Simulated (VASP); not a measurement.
# GaAs in VASP: relaxation of the atoms with PBEsol

Aim: the relaxation of the atoms of GaAs with PBEsol.

Everything below comes from runs of VASP 6.6.1. Logs are shortened: lines on timing, memory, paths and dates and some standing lists are left out, and cuts for length are marked.

## (1) The slab as given

The cell holds a slab with vacuum, 12 atoms: a = 4.004 Å, b = 5.663 Å, c = 30.305 Å, α = 90.00°, β = 90.00°, γ = 90.00°.

The cell was built by a generator and needn't be a form met in nature.

## (2) Relaxation of the atoms, PBEsol

INCAR

```
ALGO = Normal
DIPOL = 0.5 0.5 0.500
EDIFF = 1E-7
EDIFFG = -0.02
ENCUT = 520
GGA = PS
IBRION = 2
IDIPOL = 3
ISIF = 2
ISMEAR = 0
KPAR = 4
LASPH = T
LCHARG = F
LDIPOL = T
LREAL = F
LWAVE = F
NELM = 120
NSW = 90
PREC = Accurate
SIGMA = 0.05
```

KPOINTS

```
k-points
0
Gamma
  8 6 1
```

POSCAR

```
GaAs
1.0
    4.0044022200      0.0000000000      0.0000000000
    0.0000000000      5.6630800000      0.0000000000
    0.0000000000      0.0000000000     30.3049639600
Ga As
6 6
Direct
    0.0000000000      0.0000000000      0.3348295800
    0.5000000000      0.5000000000      0.4008964300
    0.0000000000      1.0000000000      0.4669665800
    0.5000000000      0.5000000000      0.5330334200
    0.0000000000      1.0000000000      0.5991035700
    0.5000000000      0.5000000000      0.6651704200
    0.5000000000      0.2500000000      0.3348295800
    0.0000000000      0.7500000000      0.4008964300
    0.5000000000      0.2500000000      0.4669665800
    0.0000000000      0.7500000000      0.5330334200
    0.5000000000      0.2500000000      0.5991035700
    0.0000000000      0.7500000000      0.6651704200
```

Potentials or basis: VASP PAW PBE potentials, release 64 (Ga_d, As).

Started as:

```console
> cat potpaw_PBE.64/Ga_d/POTCAR potpaw_PBE.64/As/POTCAR > POTCAR
> mpirun -np 4 vasp_std > vasp.out
```

OUTCAR:

```text
EDIFF = 1E-7
   EDIFFG = -0.02
   ENCUT = 520
   GGA = PS
   IBRION = 2
   ISIF = 2
   ISMEAR = 0
   LASPH = T
   LREAL = F
   NELM = 120
   NSW = 90
   PREC = Accurate

 ion  position               nearest neighbor table
   1  0.000  0.000  0.335-   8 2.45   7 2.45   7 2.45
   2  0.500  0.500  0.401-   7 2.45   8 2.45   8 2.45   9 2.45
   3  0.000  0.000  0.467-  10 2.45   9 2.45   9 2.45   8 2.45
   4  0.500  0.500  0.533-   9 2.45  10 2.45  10 2.45  11 2.45
   5  0.000  0.000  0.599-  12 2.45  11 2.45  11 2.45  10 2.45
   6  0.500  0.500  0.665-  11 2.45  12 2.45  12 2.45
   7  0.500  0.250  0.335-   2 2.45   1 2.45   1 2.45
   8  0.000  0.750  0.401-   1 2.45   2 2.45   2 2.45   3 2.45
   9  0.500  0.250  0.467-   4 2.45   3 2.45   3 2.45   2 2.45
  10  0.000  0.750  0.533-   3 2.45   4 2.45   4 2.45   5 2.45
  11  0.500  0.250  0.599-   6 2.45   5 2.45   5 2.45   4 2.45
  12  0.000  0.750  0.665-   5 2.45   6 2.45   6 2.45

  LATTYP: Found a simple orthorhombic cell.
 ALAT       =     4.0044022200
 B/A-ratio  =     1.4142135802
 C/A-ratio  =     7.5679120865

  Lattice vectors:

 A1 = (   4.0044022200,   0.0000000000,   0.0000000000)
 A2 = (   0.0000000000,   5.6630800000,   0.0000000000)
 A3 = (   0.0000000000,   0.0000000000,  30.3049639600)

Analysis of symmetry for initial positions (statically):
=====================================================================
 Subroutine PRICEL returns:
 Original cell was already a primitive cell.

 Routine SETGRP: Setting up the symmetry group for a
 simple orthorhombic supercell.

 Subroutine GETGRP returns: Found  4 space group operations
 (whereof  2 operations were pure point group operations)
 out of a pool of  8 trial point group operations.

The static configuration has the point symmetry C_1h.
 The point group associated with its full space group is C_2v.

Analysis of symmetry for dynamics (positions and initial velocities):
=====================================================================
 Subroutine PRICEL returns:
 Original cell was already a primitive cell.

 Routine SETGRP: Setting up the symmetry group for a
 simple orthorhombic supercell.

 Subroutine GETGRP returns: Found  4 space group operations
 (whereof  2 operations were pure point group operations)
 out of a pool of  8 trial point group operations.

The dynamic configuration has the point symmetry C_1h.
 The point group associated with its full space group is C_2v.

 Subroutine INISYM returns: Found  4 space group operations
 (whereof  2 operations are pure point group operations),
[... 142 lines left out ...]
 conjugate gradient relaxation of ions
 non-spin polarized calculation
 Gauss-broadening in eV      SIGMA  =   0.05
  energy-cutoff  :      520.00
  volume of cell :      687.23
 maximum number of plane-waves:     18583
 NGX is ok and might be reduce to    30
   NGX = 15   NGY = 21   NGZ =113

--------------------------------------- Ionic step        1  -------------------------------------------

 number of electron     108.0000041 magnetization

 Free energy of the ion-electron system (eV)
  ---------------------------------------------------
  ext. energy  EPLUGINS =         0.00000000
  ---------------------------------------------------
  free energy    TOTEN  =       -51.19371395 eV

  energy without entropy =      -51.19371395  energy(sigma->0) =      -51.19371395

------------------------ aborting loop because EDIFF is reached ----------------------------------------

  FORCE on cell =-STRESS in cart. coord.  units (eV):
  Direction    XX          YY          ZZ          XY          YZ          ZX
  --------------------------------------------------------------------------------------
  -------------------------------------------------------------------------------------
  Total       -2.0370779     -1.9067123      1.0139921      0.0000000      0.0000000      0.0000000
  in kB       -4.7491300     -4.4452029      2.3639646      0.0000000      0.0000000      0.0000000
  external PRESSURE =      -2.2767894 kB  Pullay stress =       0.0000000 kB
[... 119 lines left out ...]
  FREE ENERGIE OF THE ION-ELECTRON SYSTEM (eV)
  ---------------------------------------------------
  free  energy   TOTEN  =       -52.0265790918 eV

  energy  without entropy=      -52.0265790917  energy(sigma->0) =      -52.02657909

 dipolmoment           0.000000      0.000000      0.000000 electrons x Angstroem

[... ionic steps 4 to 15 ...]

--------------------------------------- Ionic step       16  -------------------------------------------

 number of electron     108.0000022 magnetization

------------------------ aborting loop because EDIFF is reached ----------------------------------------
[... 87 lines left out ...]
--------------------------------------- Ionic step       18  -------------------------------------------

 number of electron     108.0000025 magnetization

 dipolmoment           0.000000      0.000000     -0.000000 electrons x Angstroem

 Free energy of the ion-electron system (eV)
  ---------------------------------------------------
  ext. energy  EPLUGINS =         0.00000000
  ---------------------------------------------------
  free energy    TOTEN  =       -52.58670586 eV

  energy without entropy =      -52.58670586  energy(sigma->0) =      -52.58670586

 E-fermi :  -1.2380     XC(G=0):  -4.3218

 val. band max:       -1.4805800359   @ k =   0.0000   0.0000   0.0000
 cond. band min:      -0.6479051404   @ k =   0.5000   0.0000   0.0000
 fundamental gap:      0.8326748955
 Fermi energy:        -1.2379877377

 k-point     1 :       0.0000    0.0000    0.0000
  band No.  band energies     occupation
      1     -16.4214      2.00000
      2     -16.4212      2.00000
      3     -16.3378      2.00000
      4     -16.3360      2.00000
      5     -16.3001      2.00000
      6     -16.2948      2.00000
[... 1329 lines left out ...]
     63       2.7365      0.00000
     64       2.7365      0.00000

------------------------ aborting loop because EDIFF is reached ----------------------------------------

 vacuum level on the upper side and lower side of the slab       (xc-potential included)        -0.086        -0.086

  FORCE on cell =-STRESS in cart. coord.  units (eV):
  Direction    XX          YY          ZZ          XY          YZ          ZX
  --------------------------------------------------------------------------------------
  -------------------------------------------------------------------------------------
  Total       -2.4943849     -1.1986427     -0.2845701      0.0000000      0.0000000      0.0000000
  in kB       -5.8152701     -2.7944489     -0.6634308      0.0000000      0.0000000      0.0000000
  external PRESSURE =      -3.0910499 kB  Pullay stress =       0.0000000 kB
[... 27 lines left out ...]
  FREE ENERGIE OF THE ION-ELECTRON SYSTEM (eV)
  ---------------------------------------------------
  free  energy   TOTEN  =       -52.5867058634 eV

  energy  without entropy=      -52.5867058634  energy(sigma->0) =      -52.58670586

 reached required accuracy - stopping structural energy minimisation

 vacuum level on the upper side and lower side of the slab         3.344         3.344
```

Run time: 52 min. Hardware: 4 MPI ranks of AMD EPYC 9R45 (Zen 5), shared host; peak memory 1.2 GiB.

Results:

```
Free energy                  : -52.5867 eV
Energy gained by relaxing    : 116.1 meV/atom
Ionic steps                  : 18
Largest force after relaxing : 0.017 eV/Å
Band gap on the k mesh       : 0.83 eV, indirect (least direct gap 1.00 eV)
```

Forces in eV/Å, atoms in the order of the input:
```
Ga   0.000 -0.004  0.011
Ga   0.000  0.010  0.000
Ga   0.000  0.002  0.001
Ga   0.000  0.002 -0.001
Ga   0.000  0.010  0.000
Ga   0.000 -0.004 -0.011
As   0.000 -0.008  0.015
As   0.000  0.000 -0.001
As   0.000 -0.001  0.013
As   0.000 -0.001 -0.013
As   0.000  0.000  0.001
As   0.000 -0.008 -0.015
```

The path:
| step | energy change (eV) | largest force (eV/Å) | pressure (GPa) |
| --- | --- | --- | --- |
| 1 | 0.0000 | 1.5920 | -0.23 |
| 2 | -0.4068 | 1.2999 | -0.20 |
| 3 | -0.8329 | 1.0088 | -0.15 |
| 4 | -1.1668 | 0.6728 | -0.35 |
| 5 | -1.2890 | 0.5013 | -0.54 |
| 6 | -1.3439 | 0.2994 | -0.45 |
| 7 | -1.3440 | 0.3134 | -0.44 |
| 8 | -1.3655 | 0.2002 | -0.41 |
| 9 | -1.3703 | 0.1582 | -0.38 |
| 10 | -1.3830 | 0.1325 | -0.36 |
| 11 | -1.3845 | 0.1677 | -0.35 |
| 12 | -1.3908 | 0.0689 | -0.33 |
| 13 | -1.3908 | 0.0564 | -0.33 |
| 14 | -1.3922 | 0.0320 | -0.32 |
| 15 | -1.3923 | 0.0376 | -0.32 |
| 16 | -1.3928 | 0.0278 | -0.32 |
| 17 | -1.3928 | 0.0270 | -0.32 |
| 18 | -1.3930 | 0.0169 | -0.31 |

Final structure:
```
Ga As
1.0
     4.00440    0.00000    0.00000
     0.00000    5.66308    0.00000
     0.00000    0.00000   30.30496
Ga As
6 6
Cartesian
  0.0000 0.3216 10.6048
  2.0022 2.7120 12.0431
  0.0000 5.5695 14.1941
  2.0022 2.7380 16.1109
  0.0000 5.5436 18.2619
  2.0022 3.1531 19.7002
  2.0022 1.4997 9.8883
  0.0000 4.1367 12.1758
  2.0022 1.3339 14.1036
  0.0000 4.1654 16.2014
  2.0022 1.3052 18.1292
  0.0000 4.3313 20.4166
```

Caveat: the PAW data sets were made with another functional, which shifts forces and pressure a little. PBEsol gaps usually lie below the measured ones, often by a third to a half.
